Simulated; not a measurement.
## Electric field gradients in Mg₂BeN₂

Method: DFT PBEsol, scalar-relativistic, plane waves, PAW. Cutoff 420 eV, 9×9×6 k-points (Γ-centred), fixed occupations. No spin polarisation.

Equilibrium structure at this level:
```
Mg Be N
1.0
     3.35803    0.00000    0.00000
    -1.67902    2.90814    0.00000
     0.00000    0.00000    5.08758
Mg Be N
2 1 2
Direct
  0.66667 0.33333 0.81251
  0.33333 0.66667 0.18749
  0.00000 0.00000 0.50000
  0.66667 0.33333 0.28364
  0.33333 0.66667 0.71636
```

The cell was built by swapping an element in a database structure (itself possibly hypothetical) and relaxing; it need not be the stable form of this composition.

Problem. Give V_zz (10²¹ V/m²) and the asymmetry η at each distinct site.

Solution.
```csv
atom,V_zz,η
Mg (atom 1),2.43,0.00
Be (atom 3),0.086,0.00
N (atom 4),-0.315,0.00
```

Timing: the run behind this (5 atoms in its input, 2 SCF iterations) took 2.3 s (wall time) on one thread (processor not recorded). The program was a development build.
